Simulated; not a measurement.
Two free-standing sheets computed with a PAW code: BSe (GaSe-type monolayer, relaxed with r2SCAN, a = 3.243 Å); CdF2 (2H monolayer, relaxed with r2SCAN, a = 3.284 Å). Levels count from the vacuum; they are Kohn-Sham or hybrid levels of free sheets, without interface dipoles, strain from stacking or quasiparticle shifts. The cells were built from prototypes, so some may not be known phases; no magnetic order is allowed.

| level | BSe valence top (eV) | BSe conduction bottom (eV) | CdF2 valence top (eV) | CdF2 conduction bottom (eV) |
| --- | --- | --- | --- | --- |
| PBE | -5.63 | -2.97 | -9.67 | -6.58 |
| r2SCAN | -5.88 | -2.89 | -10.17 | -6.52 |
| HSE06 | -6.15 | -2.67 | -11.25 | -6.20 |
| HSE06+SOC | -6.00 | -2.67 | -11.24 | -6.20 |
| PBE0 | -6.50 | -2.31 | -11.67 | -5.85 |

Work out the band offsets of the pair with HSE06+SOC.
Valence offset: -6.00 − (-11.24) = 5.24 eV, with BSe on top. Conduction offset: |-2.67 − (-6.20)| = 3.53 eV, with CdF2 lower.

Which type of alignment is that, and where do carriers collect?
Type III: the conduction bottom of CdF2 lies 0.20 eV below the valence top of BSe, so charge would flow and shift the levels. The levels disagree: PBE type III, r2SCAN type III, HSE06 type III, HSE06+SOC type III, PBE0 type II.

What is the lattice mismatch?
(3.284 − 3.243)/3.243 = +1.3 %, small enough for a commensurate stack with little strain.

Do the edges of BSe straddle the water redox levels at pH 0, −4.44 and −5.67 eV?
The conduction bottom, -2.67 eV, lies 1.77 eV above H⁺/H₂, and the valence top, -6.00 eV, 0.33 eV below O₂/H₂O: yes, before overpotentials and solvation.

Only the levels marked +SOC include spin-orbit coupling.

Where an edge lies off the special points, it is a point of the mesh or the k point where a search put PBE's edge or least direct gap, reused for the other functionals, whose own edges may lie a little apart; PBE's own value is read along its path and can be a few hundredths of an eV high.

The meshes of the hybrids are coarse, so their gaps aren't converged to the digits shown.

Time and hardware: 14 timed runs behind this (inputs of 3 to 4 atoms) needed 6.8 to 49 s of wall time each (median 27 s), on 2 threads of AMD EPYC 7R13 (Zen 3), plus one NVIDIA H100 GPU for 10 of the runs. For example: PBE band structure (2 runs), 6.8 to 7.8 s each on 2 threads; r2SCAN relaxation (2 runs), 10 to 29 s each on one NVIDIA H100 GPU, with 2 threads; PBE relaxation (2 runs), 26 to 32 s each on one NVIDIA H100 GPU, with 2 threads; HSE06 single point (2 runs), 33 to 34 s each on one NVIDIA H100 GPU, with 2 threads. Each time covers all that its run computed. The hosts were shared, and the program was a development build.
